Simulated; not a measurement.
Ga3Bi4B (ordering on zincblende) by several functionals

All numbers come from an electronic-structure code. Note: simulated data, non-magnetic, for a generated structure that need not be the stable one.

Ga3Bi4B, ordered on the zincblende lattice (I-42m) with 8 atoms a cell, relaxed with r2SCAN. It is tetragonal, I-42m (No. 121); a = 6.150 Å, c = 12.224 Å in the conventional setting, 28.90 Å³ an atom. B is surrounded by 4 Bi at 2.42 Å; Bi is surrounded by 1 B at 2.42 Å and 3 Ga at 2.73–2.79 Å; Ga is surrounded by 4 Bi at 2.73 Å; Ga is surrounded by 4 Bi at 2.79 Å.

```cif
data_structure
_symmetry_space_group_name_H-M 'I-42m'
_symmetry_Int_Tables_number 121
_cell_length_a 6.1504
_cell_length_b 6.1504
_cell_length_c 12.2244
_cell_angle_alpha 90.000
_cell_angle_beta 90.000
_cell_angle_gamma 90.000
_cell_volume 462.42
loop_
_atom_site_label
_atom_site_type_symbol
_atom_site_symmetry_multiplicity
_atom_site_Wyckoff_symbol
_atom_site_fract_x
_atom_site_fract_y
_atom_site_fract_z
_atom_site_occupancy
B1 B 2 a 0.00000 0.00000 0.00000 1
Bi1 Bi 8 i 0.22481 0.22481 0.11646 1
Ga1 Ga 4 d 0.00000 0.50000 0.25000 1
Ga2 Ga 2 b 0.50000 0.50000 0.00000 1
```

Relaxed lattice by functional, symmetry kept:
```json
{"functional": "PBE", "k mesh": "6×6×6", "a (Å)": "6.230", "c (Å)": "12.385", "volume (Å³/atom)": "30.04"}
{"functional": "r2SCAN", "k mesh": "6×6×6", "a (Å)": "6.150", "c (Å)": "12.224", "volume (Å³/atom)": "28.90"}
```

Gaps on the r2SCAN cell, each the least over its mesh and the special points:

| level | k mesh | gap (eV) | kind | edges | least direct gap (eV) |
| --- | --- | --- | --- | --- | --- |
| PBE | 6×6×6 | none (overlap 0.49) | – | – | – |
| PBE+SOC | 6×6×6 | none (overlap 0.89) | – | – | – |
| r2SCAN | 6×6×6 | none (overlap 0.31) | – | – | – |

All runs use a smearing of 0.02 eV.
Wave cutoffs: 420 eV, 500 eV (r2SCAN).

With r2SCAN the bands overlap by 0.31 eV (counted from 1, band 51 peaks at Γ and band 52 bottoms out at X): no gap. With PBE+SOC the bands overlap by 0.89 eV (counted from 1, band 102 peaks at Γ and band 103 bottoms out at X): no gap.

No level opens a gap, but no hybrid is among them, and semilocal functionals can close a real gap.

Only the levels marked +SOC include spin-orbit coupling.

Overlapping bands make a metal at that level, for which these meshes are coarse; small forces, stresses and energy differences are uncertain.

Cost: 5 timed runs behind this (inputs of 8 atoms) took 13 s to 2.8 min of wall time each (median 38 s), on 2 threads of AMD EPYC 7R13 (Zen 3), plus one NVIDIA H100 GPU for one of the runs. For example: r2SCAN single point, 36 s on 2 threads; PBE band structure, 38 s on 2 threads; PBE relaxation, 85 s on 2 threads; r2SCAN relaxation, 2.8 min on 2 threads. Launch command of the longest: `dft run input.yaml --threads 2 --pin off --max-ram 20275MiB --backend cpu --events-out ev --progress --plain --runs-dir out`. The times give a sense of scale, and aren't a controlled comparison. The hosts were shared with other jobs. The program was a development build.
